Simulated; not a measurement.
Polymorphs of ZrH2Cl4

Method: DFT PBE, scalar-relativistic, plane waves, PAW. All cells share a 420 eV cutoff and Γ-centred k meshes spaced at most about 0.3 Å⁻¹ (2π included). No spin polarisation.

Formation energies are uncorrected and refer to the elements' standard structures at the same level (Cl₂, H₂ as molecules).

All energies are static (0 K, no zero-point motion). Larger cells and other orderings weren't all tried, so the list isn't exhaustive. No dispersion correction is applied, so the spacing and binding between layers, chains or molecules are poorly described (P2/c, Immm, I4/mmm), and this can change margins and order among such cells. Kohn–Sham gaps at this level usually fall short of measured ones. With hydrogen, zero-point motion can shift formation energies by some tens of meV/atom.

Invented guesses were relaxed alike, and ends that match in structure were merged. ΔE counts from the first row. Coordination counts Cl or H atoms around Zr (for each partner element, those within 1.25 times its shortest distance or 1.15 times the sum of covalent radii, where it is the nearest in units of that sum or under 1.3). The ends were matched against large subsets of the Crystallography Open Database and the Materials Project, so a missing match doesn't prove that a structure is unreported.

```tsv
#	reached from	type and space group	atoms	Å³/atom	coordination	ΔE (meV/atom)	gap on mesh (eV)	in databases
1	a cell proposed by chemical analogy	P2/c (No. 13)	14	34.7	Zr 6	0	3.77	no match
2	a cell proposed by chemical analogy	Immm (No. 71)	7	29.0	Zr 6	54	2.12	no match
3	a cell proposed by chemical analogy	I4/mmm (No. 139)	7	26.1	Zr 6	186	1.93	no match
```

The lowest: Space group P2/c (No. 13), monoclinic, a = 9.367 Å, b = 8.271 Å, c = 6.355 Å, β = 99.6°. Around Zr lie 2 Cl at 2.33 Å, 2 Cl at 2.51 Å and 2 Cl at 2.70 Å; H is surrounded by 1 H at 0.75 Å; around Cl on its first site lies 1 Zr at 2.33 Å; around Cl on its second site lie 1 Zr at 2.51 Å and 1 Zr at 2.70 Å. Its energy over the elements is −1.335 eV/atom. It lies below the elements, which doesn't yet make it stable against other compounds or structures. An observed structure of this formula, if there is one, may be missing.

```cif
data_structure
_symmetry_space_group_name_H-M 'P2/c'
_symmetry_Int_Tables_number 13
_cell_length_a 9.3673
_cell_length_b 8.2708
_cell_length_c 6.3552
_cell_angle_alpha 90.000
_cell_angle_beta 99.583
_cell_angle_gamma 90.000
_cell_volume 485.50
loop_
_atom_site_label
_atom_site_type_symbol
_atom_site_symmetry_multiplicity
_atom_site_Wyckoff_symbol
_atom_site_fract_x
_atom_site_fract_y
_atom_site_fract_z
_atom_site_occupancy
Zr1 Zr 2 e 0.00000 0.14957 0.25000 1
H1 H 4 g 0.52819 0.13201 0.79946 1
Cl1 Cl 4 g 0.83140 0.33110 0.07131 1
Cl2 Cl 4 g 0.85162 0.09624 0.53742 1
```

The second: Space group Immm (No. 71), orthorhombic, a = 3.806 Å, b = 9.584 Å, c = 11.144 Å. Around Zr lie 2 Cl at 2.38 Å and 4 Cl at 2.57 Å; H is surrounded by 1 H at 0.75 Å; around Cl on a site of symmetry mm2 lies 1 Zr at 2.38 Å; Cl on a site of symmetry m2m is surrounded by 2 Zr at 2.57 Å. Counting Cl or H atoms around Zr, the first and the second both have Zr 6. The first and the second both hold H–H pairs as short as in free H₂ molecules. Cells relaxed within their symmetry can be saddle points.

```cif
data_structure
_symmetry_space_group_name_H-M 'Immm'
_symmetry_Int_Tables_number 71
_cell_length_a 3.8061
_cell_length_b 9.5836
_cell_length_c 11.1444
_cell_angle_alpha 90.000
_cell_angle_beta 90.000
_cell_angle_gamma 90.000
_cell_volume 406.50
loop_
_atom_site_label
_atom_site_type_symbol
_atom_site_symmetry_multiplicity
_atom_site_Wyckoff_symbol
_atom_site_fract_x
_atom_site_fract_y
_atom_site_fract_z
_atom_site_occupancy
Zr1 Zr 2 a 0.00000 0.00000 0.00000 1
H1 H 4 j 0.00000 0.50000 0.96629 1
Cl1 Cl 4 i 0.50000 0.50000 0.28674 1
Cl2 Cl 4 h 0.50000 0.82012 0.00000 1
```

Some candidate types were left out of the draw beforehand, so a known form may be missing.
